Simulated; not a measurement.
The calculation used DFT PBE, scalar-relativistic, plane waves, PAW. Cutoff 420 eV, Γ-centred meshes of about 0.25 Å⁻¹ or finer for metals and 0.3 Å⁻¹ for insulators (2π included), Gaussian smearing. No spin polarisation.

All energies are static (0 K, no zero-point motion).

Two forms of HfTeSe5 were relaxed alike.

A.

```yaml
crystal:
  lattice:
    - [5.70354, 0.00000, 0.00000]
    - [0.00000, 3.72171, 0.00000]
    - [-2.16462, 0.00000, 19.85392]
  atoms:
    - { symbol: Hf, position: [0.27799, 0.25000, 0.57271] }
    - { symbol: Hf, position: [0.72201, 0.75000, 0.42729] }
    - { symbol: Te, position: [0.50991, 0.25000, 0.93709] }
    - { symbol: Te, position: [0.49009, 0.75000, 0.06291] }
    - { symbol: Se, position: [0.51750, 0.75000, 0.65499] }
    - { symbol: Se, position: [0.09852, 0.75000, 0.65391] }
    - { symbol: Se, position: [0.24003, 0.75000, 0.47316] }
    - { symbol: Se, position: [0.48250, 0.25000, 0.34501] }
    - { symbol: Se, position: [0.90148, 0.25000, 0.34609] }
    - { symbol: Se, position: [0.75997, 0.25000, 0.52684] }
    - { symbol: Se, position: [0.80237, 0.25000, 0.82727] }
    - { symbol: Se, position: [0.00073, 0.25000, 0.93672] }
    - { symbol: Se, position: [0.19763, 0.75000, 0.17273] }
    - { symbol: Se, position: [0.99927, 0.75000, 0.06328] }
```

B.

```yaml
crystal:
  lattice:
    - [3.78253, 0.00000, 0.00000]
    - [-1.89126, 3.27577, 0.00000]
    - [0.00000, 0.00000, 16.10510]
  atoms:
    - { symbol: Hf, position: [0.00000, 0.00000, 0.98915] }
    - { symbol: Te, position: [0.00000, 0.00000, 0.42276] }
    - { symbol: Se, position: [0.33333, 0.66667, 0.08709] }
    - { symbol: Se, position: [0.66667, 0.33333, 0.89176] }
    - { symbol: Se, position: [0.33333, 0.66667, 0.54453] }
    - { symbol: Se, position: [0.66667, 0.33333, 0.30898] }
    - { symbol: Se, position: [0.00000, 0.00000, 0.65574] }
```

Question: Which is lower in energy, and by how much?

Answer: A is lower, by 129 meV/atom. A has space group P2_1/m (No. 11), 30.1 Å³/atom and no gap on its mesh; B has space group P3m1 (No. 156), 28.5 Å³/atom and no gap. Counting Se atoms around Hf and Te (those within 1.25 times the shortest such distance or 1.15 times the sum of covalent radii), A has Hf 8, Te 3 and B has Hf 6, Te 6. A holds Se–Se pairs (shortest 2.35 Å); in B the shortest Se–Se distance is 2.82 Å, near bonding range too. In A, Hf is surrounded by 6 Se at 2.71–2.75 Å and 2 Se at 2.99–3.00 Å; around Te lie 3 Se at 2.80–2.90 Å and 2 Te at 3.14 Å; around Se on its first site lie 1 Se at 2.39 Å and 2 Hf at 2.75 Å; 4 more sites not described. In B, Hf has 6 Se at 2.69 Å; around Te lie 6 Se at 2.85–2.94 Å; around Se on its first site lie 3 Hf at 2.69 Å; 4 more sites not described. Both come from trial cells of a structure search.

No dispersion correction is applied, so the spacing and binding between layers, chains or molecules are poorly described (P2_1/m, P3m1), and this can change margins and order among such cells. These runs have no spin–orbit coupling, which can matter for Hf and Te. Cells relaxed within their symmetry can be saddle points.

Timing: of two of the runs behind this (PBE cell relaxation; inputs of 7 to 14 atoms), the shorter needed 4.3 min of wall time and the longer 15 min, on 1 to 4 threads of Intel Xeon Platinum 8259CL (Skylake/Cascade Lake). Launch command of the longer: `dft run input.yaml --threads 4 --pin off --max-ram 10240MiB --backend cpu --events-out ev --progress --plain --runs-dir out`. The hosts were shared with other jobs. The program was a development build.
